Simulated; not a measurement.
## V3Se4F: from a guess to a relaxed structure

The calculation used DFT PBE, scalar-relativistic, plane waves, PAW. Cutoff 420 eV, Gaussian smearing, Γ-centred meshes. Cell and atoms relax first on a coarse mesh, the cell is then made exact in the group found at 0.06 to 0.08 Å, and last on a converged mesh; the steps can't lower the symmetry of their start. Collinear spin, starting moments V 2.0 (×3) μB.

The guess for V3Se4F was made by a generator: species swapped into a database cell of CrFe3Sb4 (P-3m1, No. 164), with F on the Cr sites, V on the Fe sites and Se on the Sb sites. Its size is a rough estimate.

Space group P-3m1 (No. 164). a = 3.991 Å, b = 3.991 Å, c = 10.408 Å, α = 90.00°, β = 90.00°, γ = 120.00°
```tsv
atom	site	symmetry	x	y	z
V	1b	-3m.	0.0000	0.0000	0.5000
V	2c	3m.	0.0000	0.0000	0.2604
Se	2d	3m.	0.3333	0.6667	0.8598
Se	2d	3m.	0.3333	0.6667	0.3759
F	1a	-3m.	0.0000	0.0000	0.0000
```

The zero of energy is the elements' standard structures at the same level (F₂ as a molecule); no fitted shifts are applied.

Question: Where does the relaxation end?

Answer: The symmetry stays P-3m1 (No. 164). The volume per atom grows by 4.1 %, from 17.9 to 18.7 Å³. The shortest distance goes from 2.49 Å (V–V) to 2.21 Å (V–F). The end is written in a standard setting, so origin, axes and order of atoms can differ from the start's. Conventional cell: a = 4.022 Å, c = 10.669 Å. Around V on a site of symmetry -3m lie 6 Se at 2.67 Å and 2 V at 3.12 Å; V on a site of symmetry 3m is surrounded by 1 F at 2.21 Å, 3 Se at 2.42 Å, 3 Se at 2.94 Å and 1 V at 3.12 Å; Se on its first site has 3 V at 2.42 Å and 3 F at 2.77 Å; Se on its second site has 3 V at 2.67 Å and 3 V at 2.94 Å; F has 2 V at 2.21 Å and 6 Se at 2.77 Å.

```
V Se F
1.0
     4.02181    0.00000    0.00000
    -2.01090    3.48299    0.00000
     0.00000    0.00000   10.66929
V Se F
3 4 1
Direct
  0.00000 0.00000 0.50000
  0.00000 0.00000 0.20741
  0.00000 0.00000 0.79259
  0.33333 0.66667 0.85777
  0.66667 0.33333 0.14223
  0.33333 0.66667 0.37629
  0.66667 0.33333 0.62371
  0.00000 0.00000 0.00000
```

Question: Give its energy and gap.

Answer: The formation energy is −0.67 eV/atom, the gap on the 12×12×4 mesh of the 8-atom cell is 0 eV (a metal) and the net moment per atom is 0.75 μB. The moment by site is V 2.2, 1.6 (×2); Se -0.2 (×2) μB.

A negative formation energy is needed for stability but isn't enough: competing phases decide.

The last run used collinear spin and Gaussian smearing of 0.10 eV. No Hubbard U is applied to the 3d shell of V. The reference form of Se is held partly by dispersion forces, which this level lacks. The magnetic state reached may not be the lowest. Symmetry constrained the relaxation, so the result can be a saddle point. Site moments count only spheres around the atoms; the net moment includes the space between them.

Time and hardware: of two of the runs behind this (PBE cell relaxation; inputs of 8 atoms), the shorter needed 2.2 min of wall time and the longer 14 min, on one thread of Arm Neoverse V1. Launch command: `dft run input.yaml --threads 1 --pin off --max-ram 2560MiB --backend cpu --events-out ev --progress --plain --runs-dir out`. The hosts were shared with other jobs. The program was a development build.
